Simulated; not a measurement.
## Structures of Ru3Au: which is lowest?

Plane-wave DFT with scalar-relativistic PAW potentials, cutoff 420 eV, Γ-centred meshes chosen by cell and gap, Gaussian smearing with energies taken to zero width. Every cell was relaxed (cell and atoms) in a run of its own, within the symmetry of its start. Functional: PBE.

Relaxed structures (starts from databases or built by putting these elements on another compound's sites):
A. Fm-3m, 4 atoms in the computed cell, a = 6.230 Å; sites (symmetry × multiplicity) Ru -43m × 8 + m-3m × 4, Au m-3m × 4; start: built
B. Pm-3m, 4 atoms in the computed cell, a = 3.886 Å; sites (symmetry × multiplicity) Ru 4/mm.m × 3, Au m-3m × 1; start: built

Q: Rank them by energy. Could pressure change the order?

A:
```tsv
structure	group	E − E(lowest) (meV/atom)	V (Å³/atom)	gap on mesh (eV)
B	Pm-3m	0.0	14.67	0.00
A	Fm-3m	270	15.11	0.00
```

B is lowest, 270 meV/atom under A. The lowest is also the densest of these, so pressure wouldn't bring one of the others in at first order. Other structures may lie lower than all of these, and vibrations aren't counted.

Spin-orbit coupling is left out, which matters for the bands of heavy elements.

Timing: of two timed runs behind this (PBE cell relaxation; inputs of 4 atoms), the shorter needed 45 s of wall time and the longer 59 s, on one thread of Arm Neoverse V1 or Arm Neoverse V2. The hosts were shared, so the times are rough. The program was a development build.
